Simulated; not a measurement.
Sb, fcc: geometry optimisation

Method: DFT, r2SCAN, plane waves (500 eV) with PAW, scalar-relativistic. (PAW data from PBE, frozen cores regenerated.)

k-point mesh 11×11×11, Fermi-Dirac smearing 0.1 eV, no spin polarisation. Cell and atoms relax.

Starting structure:

```xyz
1
Lattice="0.0000 2.3865 2.3865 2.3865 0.0000 2.3865 2.3865 2.3865 0.0000" Properties=species:S:1:pos:R:3 pbc="T T T"
Sb    0.0000    0.0000    0.0000
```

What cell does the relaxation end in?

Fm-3m with a = 4.773 Å; 27.18 Å³ per atom against 27.18 at the start (0.0 %).

How much energy does the relaxation gain?

0.0 meV per atom.

Timing: the r2SCAN relaxation behind this took 8.3 s on one thread of Intel Xeon Platinum 8259CL (Skylake/Cascade Lake). The host was shared, so the time is rough. The program was a development build.
